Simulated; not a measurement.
Theory: DFT PBE, scalar-relativistic, plane waves, PAW. Cutoff 420 eV, Γ-centred meshes of about 0.25 Å⁻¹ or finer for metals and 0.3 Å⁻¹ for insulators (2π included), Gaussian smearing. No spin polarisation.

All energies are static (0 K, no zero-point motion).

Two relaxed structures of Cs3LuO3:

A.

```
Cs Lu O
1.0
     4.07956    0.00000    0.00000
     0.00000    4.07956    0.00000
     0.00000    0.00000   12.70682
Cs Lu O
3 1 3
Direct
  0.50000 0.50000 0.24870
  0.50000 0.50000 0.75130
  0.00000 0.00000 0.00000
  0.00000 0.00000 0.50000
  0.00000 0.00000 0.34084
  0.00000 0.00000 0.65916
  0.50000 0.50000 0.00000
```

B.

```
Cs Lu O
1.0
    -2.35788    3.82682    5.53073
     2.35788   -3.82682    5.53073
     2.35788    3.82682   -5.53073
Cs Lu O
3 1 3
Direct
  0.26644 0.76644 0.50000
  0.73356 0.23356 0.50000
  0.50000 0.50000 0.00000
  0.00000 0.00000 0.00000
  0.27491 0.00000 0.27491
  0.72509 0.00000 0.72509
  0.00000 0.50000 0.50000
```

**Question.** Which would you expect to be lower, and how large is the difference?

**Answer.** B is lower, by 128 meV/atom. A has space group P4/mmm (No. 123), 30.2 Å³/atom and no gap on its mesh; B has space group Immm (No. 71), 28.5 Å³/atom and no gap. Counting O atoms around Cs and Lu (those within 1.25 times the shortest such distance or 1.15 times the sum of covalent radii; a plus sign parts nearer from farther groups; a slash parts the counts of unlike sites), A has Cs 4/5, Lu 2 and B has Cs 3/4, Lu 2+2. The denser one is the lower, and pressure would at first widen the difference. In A, around Cs on a site of symmetry 4mm lie 5 O at 3.11–3.16 Å, 8 Cs at 4.08–4.28 Å and 4 Lu at 4.30 Å; Lu is surrounded by 2 O at 2.02 Å, 4 Lu at 4.08 Å and 8 Cs at 4.30 Å; O on a site of symmetry 4mm has 1 Lu at 2.02 Å and 4 Cs at 3.11 Å; 2 more sites not described. In B, Cs on a site of symmetry mm2 has 3 O at 2.95–3.11 Å, 2 Cs at 3.50 Å, 2 Lu at 3.77 Å, 4 O at 4.32 Å, 6 Cs at 4.51–4.72 Å and 2 Lu at 4.62 Å; around Lu lie 2 O at 2.10 Å, 2 O at 2.36 Å, 4 Cs at 3.77 Å and 8 Cs at 4.49–4.62 Å; O on a site of symmetry m2m is surrounded by 1 Lu at 2.10 Å, 2 Cs at 2.92 Å and 2 Cs at 3.11 Å; 2 more sites not described. Both come from trial cells of a structure search, whose lowest cell (P1, 27.6 Å³/atom) lies 0.53 eV/atom below the lower of the two.

A magnetic state wasn't ruled out in cells without spin, among them P4/mmm. With atoms moved at random, B (by 0.53 eV/atom) fell into a lower structure. A had no clear such test and can be a saddle point. Some structure types and database cells were kept out of the candidates from the start, so a known form may be missing.

Wall times, where recorded: PBE cell relaxation (3 runs, 7 atoms), 4.3 to 7.1 min each on 1 to 4 threads; PBE phonon run, 20 min on 3 threads. They ran on Arm Neoverse V1. Launch command of the longest: `dft run input.yaml --threads 3 --pin off --max-ram 7680MiB --backend cpu --events-out ev --progress --plain --runs-dir out`. The times give a sense of scale, and aren't a controlled comparison. The hosts were shared, and the program was a development build.
